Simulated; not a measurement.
The calculation used an electronic-structure code, DFT PBE, scalar-relativistic, plane waves, PAW. All cells share a 420 eV cutoff and Γ-centred k meshes spaced at most about 0.3 Å⁻¹ (about 0.25 or finer for metals, 2π included). No spin polarisation.

Temperature and zero-point effects are left out.

Two relaxed structures of Zr3ZnN3:

A.

```
CELL_PARAMETERS angstrom
6.93090 0.00000 0.00000
-3.46545 6.00234 0.00000
0.00000 0.00000 4.52354
ATOMIC_POSITIONS crystal
Zr 0.08118 0.35509 0.75000
Zr 0.64491 0.72609 0.75000
Zr 0.27391 0.91882 0.75000
Zr 0.91882 0.64491 0.25000
Zr 0.72609 0.08118 0.25000
Zr 0.35509 0.27391 0.25000
Zn 0.66667 0.33333 0.75000
Zn 0.33333 0.66667 0.25000
N 0.35462 0.28681 0.75000
N 0.71319 0.06780 0.75000
N 0.93220 0.64538 0.75000
N 0.06780 0.35462 0.25000
N 0.64538 0.71319 0.25000
N 0.28681 0.93220 0.25000
```

B.

```
CELL_PARAMETERS angstrom
3.19904 0.00000 0.00000
0.00000 3.19904 0.00000
0.00000 0.00000 8.91070
ATOMIC_POSITIONS crystal
Zr 0.00000 0.00000 0.50000
Zr 0.50000 0.50000 0.77516
Zr 0.50000 0.50000 0.22484
Zn 0.00000 0.00000 0.00000
N 0.00000 0.00000 0.74709
N 0.00000 0.00000 0.25291
N 0.50000 0.50000 0.50000
```

Question: Which would you expect to be lower, and how large is the difference?

Answer: B is lower, by 264 meV/atom. A has space group P6_3/m (No. 176), 13.4 Å³/atom and no gap on its mesh; B has space group P4/mmm (No. 123), 13.0 Å³/atom and no gap. Counting N atoms around Zn and Zr (those within 1.25 times the shortest such distance or 1.15 times the sum of covalent radii; a plus sign parts nearer from farther groups; a slash parts the counts of unlike sites), A has Zr 4+1, Zn 3 and B has Zr 5/6, Zn 2. The denser one is the lower, and pressure would at first widen the difference. Both come from invented guesses.

A magnetic state wasn't ruled out in cells without spin, among them P4/mmm. Cells relaxed within their symmetry can be saddle points.
